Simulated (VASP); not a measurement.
## BeSe in VASP 6.6.1, single-point calculation

INCAR

```
LCHARG = .FALSE.
ENCUT = 520
NSW = 0
ISIF = 2
LASPH = .TRUE.
NELM = 79
LWAVE = .FALSE.
GGA = PE
NBANDS = 11
ISMEAR = -1
EDIFF = 1E-7
SIGMA = 0.02
PREC = Accurate
IBRION = -1
LREAL = Auto
```

KPOINTS

```
KPOINTS created by Atomic Simulation Environment
0
Gamma
8 8 8
0 0 0
```

POSCAR

```
Be Se
 1.0000000000000000
    -0.0099369862000000    2.5810353763000000    2.5810353763000000
     2.5810353763000000   -0.0099369862000000    2.5810353763000000
     2.5710983901000000    2.5710983901000000    0.0000000000000000
 Be  Se
   1   1
Cartesian
 -0.0000000000000000 -0.0000000000000000 -0.0019870982556248
  1.2855491950500000  1.2855491950500000  1.2925047864056247
```

The recommended PBE PAW datasets give the neutral cell 8 valence electrons.

Command

```
mpirun -np 1 vasp_std
```

OSZICAR

```
N       E                     dE             d eps       ncg     rms          rms(c)
DAV:   1     0.215002560118E+02    0.21500E+02   -0.36004E+03  2090   0.606E+02
DAV:   2    -0.773905535480E+01   -0.29239E+02   -0.28214E+02  2762   0.107E+02
DAV:   3    -0.896778323632E+01   -0.12287E+01   -0.12267E+01  2721   0.227E+01
DAV:   4    -0.897284298144E+01   -0.50597E-02   -0.50594E-02  2471   0.165E+00
DAV:   5    -0.897285930642E+01   -0.16325E-04   -0.16325E-04  2654   0.963E-02    0.334E+00
DAV:   6    -0.888851327760E+01    0.84346E-01   -0.46679E-02  2438   0.112E+00    0.208E+00
DAV:   7    -0.885689720079E+01    0.31616E-01   -0.87563E-02  2611   0.154E+00    0.244E-01
DAV:   8    -0.885798733002E+01   -0.10901E-02   -0.24720E-03  2336   0.287E-01    0.559E-02
DAV:   9    -0.885816429686E+01   -0.17697E-03   -0.19353E-04  2709   0.899E-02    0.286E-02
DAV:  10    -0.885817407823E+01   -0.97814E-05   -0.14466E-05  2400   0.200E-02    0.591E-03
DAV:  11    -0.885817885986E+01   -0.47816E-05   -0.68119E-06  2504   0.149E-02    0.253E-03
DAV:  12    -0.885817892378E+01   -0.63923E-07   -0.22947E-07  2557   0.301E-03
   1 F= -.88581789E+01 E0= -.88581789E+01  d E =-.234208E-10
```

From OUTCAR

```
k-points           NKPTS =     95   k-points in BZ     NKDIM =     95   number of bands    NBANDS=     11

   NELECT =       8.0000    total number of electrons

   dimension x,y,z NGX =    28 NGY =   28 NGZ =   28
   dimension x,y,z NGXF=    56 NGYF=   56 NGZF=   56

  energy-cutoff  :      520.00
  volume of cell :       34.39
      direct lattice vectors                 reciprocal lattice vectors
    -0.009936986  2.581035376  2.581035376    -0.192977744  0.192977744  0.193720708
     2.581035376 -0.009936986  2.581035376     0.192977744 -0.192977744  0.193720708
     2.571098390  2.571098390  0.000000000     0.194469415  0.194469415 -0.193720708

 k-points in reciprocal lattice and weights: KPOINTS created by Atomic Simulation Env
   0.00000000  0.00000000  0.00000000       0.002
   0.12500000  0.00000000  0.00000000       0.008
   0.25000000  0.00000000  0.00000000       0.008
   0.37500000  0.00000000  0.00000000       0.008
   0.50000000  0.00000000  0.00000000       0.004
   0.12500000  0.12500000  0.00000000       0.004
   0.25000000  0.12500000  0.00000000       0.008
   0.37500000  0.12500000  0.00000000       0.008
   ...

 E-fermi :   3.6534

 k-point     1 :       0.0000    0.0000    0.0000
  band No.  band energies     occupation
      1     -10.4722      2.00000
      2       3.2329      2.00000
      3       3.2598      2.00000
      4       3.2881      2.00000
      5       7.5429      0.00000
      6       8.2259      0.00000
      7       8.2773      0.00000
      8       8.3167      0.00000
      9      15.2318      0.00000
     10      15.7445      0.00000
     11      15.7455      0.00000

 k-point     2 :       0.1250    0.0000    0.0000
  band No.  band energies     occupation
      1     -10.3224      2.00000
      2       1.9405      2.00000
      3       3.0480      2.00000
      4       3.0816      2.00000
      5       7.8116      0.00000
      6       8.5996      0.00000
      7       8.6563      0.00000
      8       9.3134      0.00000
      9      14.8215      0.00000
     10      14.8534      0.00000
     11      15.4171      0.00000

 k-point     3 :       0.2500    0.0000    0.0000
  band No.  band energies     occupation
      1      -9.9157      2.00000
      2      -0.1219      2.00000
      3       2.6477      2.00000
      4       2.6737      2.00000
      5       7.7335      0.00000
      6       9.1422      0.00000
      7       9.1902      0.00000
      8      11.5062      0.00000
      9      14.4873      0.00000
     10      14.5584      0.00000
     11      15.2949      0.00000

 k-point     4 :       0.3750    0.0000    0.0000
  band No.  band energies     occupation
      1      -9.4164      2.00000
      2      -1.7457      2.00000
      3       2.3273      2.00000
      4       2.3469      2.00000
      5       7.6277      0.00000
      6       9.2688      0.00000
      7       9.3074      0.00000
      8      12.9907      0.00000
      9      15.5675      0.00000
     10      15.7231      0.00000
     11      15.8078      0.00000

 k-point     5 :       0.5000    0.0000    0.0000
  band No.  band energies     occupation
      1      -9.1671      2.00000
      2      -2.3836      2.00000
      3       2.2106      2.00000
      4       2.2277      2.00000
      5       7.5851      0.00000
      6       9.2259      0.00000
      7       9.2628      0.00000
      8      13.2586      0.00000
      9      16.6837      0.00000
     10      17.4138      0.00000
     11      17.5355      0.00000

 ...

  Total        0.1907655      0.1907655      0.1918082      0.1128112      0.0000000      0.0000000
  in kB        8.8880182      8.8880182      8.9366017      5.2560256      0.0000000      0.0000000
  external PRESSURE =       8.9042127 kB  Pullay stress =       0.0000000 kB

 POSITION                                       TOTAL-FORCE (eV/Angst)
 -----------------------------------------------------------------------------------
      2.57110      2.57110      5.16008        -0.000000     -0.000000     -0.002334
      1.28555      1.28555      1.29250         0.000000      0.000000      0.002334
 -----------------------------------------------------------------------------------
    total drift:                                0.000000      0.000000     -0.001512

  FREE ENERGIE OF THE ION-ELECTRON SYSTEM (eV)
  ---------------------------------------------------
  free  energy   TOTEN  =        -8.8581789238 eV

  energy  without entropy=       -8.8581789238  energy(sigma->0) =       -8.85817892
```

It converged. Results: gap between bands v and c on the k mesh 2.61 eV; least direct gap on the k mesh 4.25 eV; pressure 0.9 GPa. Band v is the last that the valence electrons fill when counted band by band, and c is the next.

On sound settings PBE gives a gap of 2.61 eV on its mesh and a pressure of 0.9 GPa for the intended cell.

The run took about 60 s on one core of a shared host (Intel Xeon Platinum 8488C) and held 0.16 GiB at most.
